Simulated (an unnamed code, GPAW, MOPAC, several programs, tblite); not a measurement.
HfSSe (Janus 1T monolayer) from semi-empirical methods to plane-wave DFT

HfSSe as a Janus 1T monolayer, relaxed with r2SCAN in the unnamed code, was computed with several methods. In-plane lattice: a = 3.710 Å, b = 3.710 Å, γ = 120.0°; thickness between the outer nuclei 2.98 Å. Hf is surrounded by 3 S at 2.55 Å and 3 Se at 2.67 Å; S is surrounded by 3 Hf at 2.55 Å; Se is surrounded by 3 Hf at 2.67 Å. The calculation is spin-unpolarised, and the structure need not be a phase that has been made.

```xyz
3
Lattice="3.7103 0.0000 0.0000 -1.8551 3.2132 0.0000 0.0000 0.0000 30.6188" Properties=species:S:1:pos:R:3 pbc="T T F"
Hf    0.0000    0.0000    9.0742
S     0.0000    2.1421   10.4532
Se    1.8551    1.0711    7.4726
```
Periodic in the plane only; c spans the vacuum.

Gaps and times are for a single point on this cell. Times are rough, from shared hosts (Intel Xeon 6975P-C), and each method has its own mesh and cell size. PM7 (MOPAC) and PM6 (MOPAC): levels, charges or heat of formation failed a check of plausibility, so no values are given. PM6 (MOPAC), PM7 (MOPAC), GFN1-xTB (tblite), GFN2-xTB (tblite) treat a cluster of cells at its zone centre, which samples few k points: where these miss a band edge, the gap comes out too large for that reason alone. Gaps from k meshes are read at a limited set of points (mesh, symmetry points, PBE's band edges), so each method's own least gap may be somewhat smaller. xTB and the PM methods were fitted mostly to molecules, and can miss a solid's gap by electronvolts. Minimal bases can be far off for gaps. GLLB-SC's gap includes the derivative discontinuity. d marks a direct gap, i an indirect one (no mark: not told apart), a dash a value that wasn't computed or didn't pass its checks.

```json
{"method": "GFN1-xTB (tblite)", "kind": "tight binding", "gap (eV)": "0.93", "atoms computed": "27"}
{"method": "GFN2-xTB (tblite)", "kind": "tight binding", "gap (eV)": "0.89", "atoms computed": "27"}
{"method": "light PBE (260 eV and a coarse mesh)", "kind": "light plane-wave", "gap (eV)": "0.88 i", "atoms computed": "3", "processor time": "3.4 s"}
{"method": "PM7 (MOPAC)", "kind": "semi-empirical", "gap (eV)": "–", "atoms computed": "27"}
{"method": "PBE/single zeta (GPAW)", "kind": "small basis", "gap (eV)": "1.04 i", "atoms computed": "3"}
{"method": "PM6 (MOPAC)", "kind": "semi-empirical", "gap (eV)": "–", "atoms computed": "27"}
{"method": "PBE", "kind": "semilocal", "gap (eV)": "0.90 i", "atoms computed": "3", "processor time": "13 s"}
{"method": "r2SCAN", "kind": "semilocal", "gap (eV)": "1.23 i", "atoms computed": "3", "processor time": "29 s"}
{"method": "GLLB-SC (GPAW)", "kind": "model potential", "gap (eV)": "1.82", "atoms computed": "3"}
```

Against r2SCAN (1.23 eV) and with closed or daggered gaps left aside, the nearest gap at the points sampled is that of PBE/single zeta (GPAW) (-0.19 eV) and the farthest that of GLLB-SC (GPAW) (+0.59 eV). r2SCAN is only a yardstick of convenience: semilocal gaps usually lie below measured ones, which GLLB-SC and hybrids aim to mend.

Spin-orbit coupling is left out, which matters wherever the heavy atoms make up the band edges.
